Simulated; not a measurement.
A plane-wave DFT run (scalar-relativistic PAW potentials unless the input names others): input and command.

```yaml
crystal:
  lattice:
    - [6.345479, -0.169315, 0.158282]
    - [-0.169315, 6.474183, -0.262224]
    - [0.158282, -0.262224, 6.328008]
  atoms:
    - { symbol: Si, position: [0.4352733616, 0.5909738346, 0.9316492173] }
    - { symbol: Si, position: [0.1553026365, 0.225557116, 0.7917871033] }
    - { symbol: Si, position: [0.2215371571, 0.8386404803, 0.30580174] }
    - { symbol: Si, position: [0.7799705478, 0.3104297556, 0.0760682105] }
    - { symbol: Si, position: [0.8761200382, 0.0709358305, 0.4507306397] }
    - { symbol: Si, position: [0.4553982468, 0.8928449823, 0.5975664274] }
    - { symbol: O, position: [0.2154935295, 0.665747815, 0.1026026729] }
    - { symbol: O, position: [0.7720358264, 0.1758508425, 0.2521985446] }
    - { symbol: O, position: [0.4128273451, 0.6811555172, 0.4635939864] }
    - { symbol: O, position: [0.3412869729, 0.0547498423, 0.3339028854] }
    - { symbol: O, position: [0.9218949336, 0.2166629388, 0.9134397829] }
    - { symbol: O, position: [0.3225184331, 0.3557505265, 0.9405980382] }
    - { symbol: O, position: [0.9592822404, 0.8701658091, 0.2877443442] }
    - { symbol: O, position: [0.6706389823, 0.0522560624, 0.6055734421] }
    - { symbol: O, position: [0.6685715797, 0.5299185297, 0.0309635387] }
    - { symbol: O, position: [0.2457651096, 0.9763940095, 0.7267342959] }
    - { symbol: O, position: [0.5143146274, 0.7695307713, 0.8120400643] }
    - { symbol: O, position: [0.0451721921, 0.2608428198, 0.5412403445] }
basis:
  ecutwfc: 420
kpoints:
  mp_grid: { grid: [3, 3, 3] }
hamiltonian:
  xc: pbe
scf:
  occupations: { method: fermi_dirac, width: 0.2111 }
output:
  forces: true
  eigenvalues: true
  stress: true
total_charge: 1
```

```bash
dft run input.yaml --threads 2 --pin off --max-ram 5120MiB --backend cpu --events-out ev --progress --plain --runs-dir out
```

Abridged log:
```
band count auto-derived: 69 (N_el = 95.0; filled up to band 48; 66 by the electrons, moments and atoms)
Pseudopotentials: kind: paw
Pseudopotential: Si, paw, valence charge 4, recommended cutoff 420 eV (normal)
Pseudopotential: O, paw, valence charge 6, recommended cutoff 420 eV (normal)
Functional definition: PBE
Crystal: 18 atoms, lattice volume = 259.200 Å³
Basis set: ecut = 420 eV, 5085 PW (Γ), exchange–correlation on 90×90×90 points (8 copies of the dense FFT grid, shifted against one another)
Bands: 69, of which v1, the nominal top of the filled ones, is band 48 counted from 1 (47 counted from 0)
Symmetry: 1 space group operations
Space group: P1 (ITA 1), of the structure as read, at distance tolerance 6.4e-5 Å
k-points: 14 of 27 (time reversal used)
Initial density: superposition of atomic densities (neutral atoms scaled as one to the charged cell's electrons: chi_scale 0, normalization atom), corrected by the library's trained network
Initial wavefunctions: pseudopotential atomic-orbital guess
Functional: x = pbe(κ = 0.804, μ = 0.21951497), c = pbe(β = 0.06672455)
SCF iter   1: F=—  HF=-10635.810825 eV  |F-HF|=—  |Δ(HF+E_count)|=         —  Δρ=3.24e-2  dr2=3.28e0  ethr=1.77e-3  ⟨swp⟩=7.6  Hψ=5040  notcnv=0  defer=8
SCF iter   2: F=—  HF=-10636.008546 eV  |F-HF|=—  |Δ(HF+E_count)|=   1.98e-1  Δρ=4.32e-2  dr2=4.53e0  ethr=1.77e-3  ⟨swp⟩=3.0  Hψ=2062  notcnv=0  defer=158
SCF iter   3: F=—  HF=-10635.203864 eV  |F-HF|=—  |Δ(HF+E_count)|=   8.05e-1  Δρ=1.34e-2  dr2=4.29e-1  ethr=1.77e-3  ⟨swp⟩=2.3  Hψ=1715  notcnv=0  defer=158
SCF iter   4: F=—  HF=-10635.159248 eV  |F-HF|=—  |Δ(HF+E_count)|=   4.46e-2  Δρ=6.86e-3  dr2=1.23e-1  ethr=4.51e-4  ⟨swp⟩=2.0  Hψ=1548  notcnv=0  defer=158
SCF iter   5: F=—  HF=-10635.143475 eV  |F-HF|=—  |Δ(HF+E_count)|=   1.58e-2  Δρ=3.69e-3  dr2=5.19e-2  ethr=1.29e-4  ⟨swp⟩=2.1  Hψ=1685  notcnv=0  defer=157
SCF iter   6: F=—  HF=-10635.135119 eV  |F-HF|=—  |Δ(HF+E_count)|=   8.36e-3  Δρ=9.88e-4  dr2=2.79e-3  ethr=5.46e-5  ⟨swp⟩=2.2  Hψ=1260  notcnv=0  defer=157
SCF iter   7: F=—  HF=-10635.134600 eV  |F-HF|=—  |Δ(HF+E_count)|=   5.19e-4  Δρ=2.39e-4  dr2=1.40e-4  ethr=2.94e-6  ⟨swp⟩=2.1  Hψ=1332  notcnv=0  defer=157
SCF iter   8: F=—  HF=-10635.134594 eV  |F-HF|=—  |Δ(HF+E_count)|=   6.10e-6  Δρ=9.31e-5  dr2=2.61e-5  ethr=1.48e-7  ⟨swp⟩=2.1  Hψ=1288  notcnv=0  defer=157
SCF iter   9: F=—  HF=-10635.134533 eV  |F-HF|=—  |Δ(HF+E_count)|=   6.00e-5  Δρ=3.25e-5  dr2=3.48e-6  ethr=2.75e-8  ⟨swp⟩=2.0  Hψ=1323  notcnv=0  defer=157
SCF iter  10: F=—  HF=-10635.134533 eV  |F-HF|=—  |Δ(HF+E_count)|=   3.13e-8  Δρ=1.41e-5  dr2=6.50e-7  ethr=3.67e-9  ⟨swp⟩=2.6  Hψ=1323  notcnv=0  defer=157
SCF iter  11: F=-10635.134533 eV  HF=-10635.134533 eV  |F-HF|=3.66e-8  |Δ(HF+E_count)|=   3.29e-8  Δρ=4.46e-6  dr2=5.50e-8  ethr=1.05e-10  ⟨swp⟩=14.2  Hψ=5920  notcnv=0
SCF 1 converged in 11 iterations: F = -10635.134533 eV  dr2 = 5.50e-8
SCF converged after 11 iterations
Free energy (F): -10635.134533 eV
Harris-Foulkes:  -10635.134533 eV  (|F-HF|=3.66e-8)
Internal energy: -10634.538457 eV  (E = F + TS)
E sigma→0 (E₀):  -10634.836495 eV
Entropy (-TS):   -0.596076 eV (-33.115 meV/atom)
Fermi energy:    1.882739 eV
--- Forces (eV/Å), atoms counted from 1 ---
  atom   1  Si    -1.36467484    -3.20844280     6.46127229
  atom   2  Si    -0.77241794    -2.84041007    -3.15796751
  atom   3  Si    -1.63552946    -3.71662470    -2.16367798
  atom   4  Si    -5.61106748     7.70637387     0.54876063
  atom   5  Si    -0.08348109     1.10578848    -1.89607974
  atom   6  Si     2.47953887     2.00591706     2.54089902
  atom   7  O      2.59304427     0.42401201    -1.30463066
  atom   8  O     -1.03255236    -1.27780720     4.22749660
  atom   9  O     -2.60696891     0.18942339    -3.34879705
  atom  10  O      1.67540711     0.56501738     0.73230784
  atom  11  O      5.43236498    -2.29358025    -5.09725587
  atom  12  O     -0.24672714    -1.04613716    -2.81495679
  atom  13  O      1.01159352     0.39903247     3.29354338
  atom  14  O     -0.76340402    -1.05692806     0.34277379
  atom  15  O      0.60169455    -2.42840572     0.77715868
  atom  16  O     -2.48217044     3.43353208     1.05763278
  atom  17  O      1.73597636     2.75694171    -2.17398749
  atom  18  O      1.06939941    -0.71757426     1.97547140
--- Stress (GPa, compression-positive) ---
        3.317557       2.446815      -6.329464
        2.446817       5.927006       0.151351
       -6.329471       0.151352      13.517807
  P = ⅓ Tr σ = 7.5875 GPa (75.875 kbar)
```

Apart from outputs and empty bands, the input differs from a reference run on usual settings in total_charge: not typed → 1. The reference, at the same geometry (not necessarily relaxed), gave pressure 6.17 GPa, largest force 9.367 eV/Å, gap on the mesh 2.73 eV. This run converged in 11 SCF iterations (reference: 9) with a total energy on another zero, pressure 7.59 GPa (with the neutralising background of the charged cell), largest force 9.548 eV/Å, no gap on the mesh.

The run took 29 s on 2 threads of Intel(R) Xeon(R) Processor @ 2.50GHz (Skylake/Cascade Lake), on a shared host, peak memory 0.62 GiB.